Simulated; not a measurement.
Two states of EuCl2

```
Eu Cl
1.0
     3.45179    3.45179    0.00000
    -3.45179    3.45179    0.00000
     0.00000    0.00000    6.90358
Eu Cl
2 4
Direct
  0.00000 0.00000 0.00000
  0.50000 0.50000 0.50000
  0.50000 0.00000 0.25000
  0.00000 0.50000 0.75000
  0.50000 0.00000 0.75000
  0.00000 0.50000 0.25000
```

Level: PBE; 420 eV; 5×5×4 Γ-centred mesh; fermi-dirac occupations (width 0.0107 eV); the program, fixed geometry.

State A: Eu1 up, Eu2 up (collinear spin). State B: Eu1 up, Eu2 down (collinear spin).

**Question.** Which state is lower, and how do they differ?

**Answer.** They are level within 1 meV an atom.

```tsv
state	free energy (meV/atom)	largest moment in a small sphere (μB)	net moment (μB/cell)	gap on mesh (eV)	pressure (GPa)	largest force (eV/Å)
A	0.0	6.87	14.00	1.06	1.4	0.00
B	0.6	6.87	0.00	1.18	1.4	0.00
```

Origin: a known structure type with other elements, at an estimated volume, so it need not be a known compound. Caveats: an odd or shifted mesh can miss the band edges, so this level's true gap may be smaller; f shells without a U or exact exchange are poorly placed.

Run times: of two timed runs behind this (inputs of 6 atoms), the shorter needed 40 s of wall time and the longer 60 s, on one thread (processor not recorded). The program was a development build.
